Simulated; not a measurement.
Elastic constants of CaGeNF: input and output

Computed with DFT PBE, scalar-relativistic, plane waves, PAW.

It can be run as:
```bash
dft run input.yaml --threads 1 --pin off --backend cpu --events-out ev --progress --plain --runs-dir out  # memory cap (--max-ram) not shown
```

Input (bare energies are in eV):
```yaml
crystal:
  lattice:
    - [1.6604521261, 0.958662482, 7.6619004904]
    - [-1.6604521261, 0.958662482, 7.6619004904]
    - [0.0, -1.9173249639, 7.6619004904]
  atoms:
    - { symbol: Ca, position: [0.2578408749, 0.2578408749, 0.2578408749] }
    - { symbol: Ge, position: [0.7066128738, 0.7066128738, 0.7066128738] }
    - { symbol: "N", position: [-0.0076811108, -0.0076811108, -0.0076811108] }
    - { symbol: F, position: [0.5432273622, 0.5432273622, 0.5432273622] }
basis:
  ecutwfc: 420
kpoints:
  mp_grid: { grid: [9, 9, 9] }
hamiltonian:
  xc: pbe
scf:
  occupations: { method: fixed }
output:
  forces: true
  stress: true
  eigenvalues: true
  polarization: {}
elastic:
  mode: clamped_ion
  stencil: two_point
```

From the output:
```
--- Elastic constants: 3 strain directions × 2 members + reference (group order 6) ---
  dense FFT box of the reference and of every strained cell: 54×54×54
  strains applied: 11, 33, 23; error gains: componentwise 1.00 (the most a stress slope's error grows in a printed constant), spectral 1.41 (1 for all six strains in a standard setting)
  C = ∂σ_k/∂η_j (tension-positive GPa; Voigt order 11 22 33 23 13 12):
       135.010     43.046     36.568      0.315      0.000      0.000
        43.046    135.010     36.568     -0.315      0.000      0.000
        36.577     36.577    119.969      0.000      0.000      0.000
         0.316     -0.316      0.000     38.933      0.000      0.000
         0.000     -0.000      0.000     -0.000     38.933      0.316
        -0.000      0.000     -0.000      0.000      0.315     45.982
  reference stress σ⁰ (GPa):     -0.003     -0.003     -0.008     -0.000     -0.000     -0.000
  C* (energy form; C + prestress term) asymmetry max|C*_kj − C*_jk| = 2.912e-3 GPa — a small one proves nothing (zero by symmetry where the batch's group is 432, −43m or m−3m); a large one is finite-difference/SCF noise where every solve ...
  moduli (Voigt/Reuss/Hill, GPa): K = 69.15/68.77/68.96   G = 43.02/42.71/42.87   E = 106.52   ν = 0.243
  mechanically stable: yes (min eigenvalue of sym C = 38.92 GPa)
  e, the proper piezoelectric tensor (elastic.mode: clamped_ion; C/m²; rows x y z; Voigt order 11 22 33 23 13 12):
      -0.00000    0.00000    0.00000   -0.00000    0.61656    0.58464
       0.58464   -0.58464   -0.00000    0.61656    0.00000    0.00000
       0.15339    0.15339    0.19688   -0.00000    0.00000    0.00000
  ±, each entry's uncertainty from the finite density of the strings (C/m²), an estimate: the size of the correction for it that the entry includes:
       0.00000    0.00000    0.00000    0.00000    0.00391    0.00499
       0.00499    0.00499    0.00000    0.00391    0.00000    0.00000
       0.02429    0.02429    0.01783    0.00000    0.00000    0.00000
  the group's symmetry takes up to 1.5e-6 C/m² out of the measured responses: error of the strings' finite density and of the mesh across them, as far as it breaks the symmetry (raise kpoints.mp_grid and any string_points); the largest step ...
  strain η (Voigt 11):  stress-route row diagonal C_11 = 135.01 GPa, energy-path curvature d²(F+E_count+ΔE)/dδ²/Ω₀ = 134.82 GPa
         δ    σ_11 (GPa) F (eV) n_scf n_hpsi n_pw
    -2.000e-3      -0.2750       -7307.4808300      12  119481   1463
     2.000e-3       0.2650       -7307.4808356      13  123369   1463
  strain η (Voigt 33):  stress-route row diagonal C_33 = 119.97 GPa, energy-path curvature d²(F+E_count+ΔE)/dδ²/Ω₀ = 120.07 GPa
         δ    σ_33 (GPa) F (eV) n_scf n_hpsi n_pw
    -2.000e-3      -0.2487       -7307.4808105      13   49842   1463
     2.000e-3       0.2312       -7307.4808352      13   49464   1463
  strain η (Voigt 23):  stress-route row diagonal C_44 = 38.93 GPa, energy-path curvature d²(F+E_count+ΔE)/dδ²/Ω₀ = 39.00 GPa
         δ    σ_23 (GPa) F (eV) n_scf n_hpsi n_pw
    -2.000e-3      -0.0777       -7307.4809057      12  121994   1463
     2.000e-3       0.0780       -7307.4809019      12  122401   1463
--- Formal polarisation (Berry phase): one branch of a lattice of values; only differences between neighbouring runs are physical ---
  axis mesh electronic ionic p = total spread (rad) least overlap resolved gap  δp at fixed H ≤   (phases in cycles; p mod 1; gap in eV; gap and δp judge the states as solved, not the mesh's step, its ...
  b1    9×9×9          -0.90126610    16.23517496    15.33390887      0.116182         0.9069        2.2499           4.6e-6
  b2    9×9×9          -0.90126610    16.23517496    15.33390887      0.116182         0.9069        2.2499           4.6e-6
  b3    9×9×9          -0.90126610    16.23517496    15.33390887      0.116182         0.9069        2.2499           4.6e-6
  quantum along a1:   0.10793090 e/Å² =   172.924371 µC/cm²
  quantum along a2:   0.10793090 e/Å² =   172.924371 µC/cm²
  quantum along a3:   0.10793090 e/Å² =   172.924371 µC/cm²
  P = ( -0.00000000,   0.00000000,   4.81649143) e/Å² = (   -0.000000,     0.000000,  7716.870034) µC/cm²  (mod the quanta)
```

This structure is a trial: an element of a database structure was replaced and the cell relaxed, so another structure or a mixture of phases may lie lower. The crystal is built of layers and no dispersion correction was added, so the binding between them is poorly described, and with it their spacing and whatever depends on it.

Clamped-ion constants are upper bounds: once the atoms relax, a strain can turn out softer or unstable.

The PBE elastic-constant run behind this (4 atoms in its input) needed 6.2 min of wall time on one thread (processor not recorded). The program was a development build.
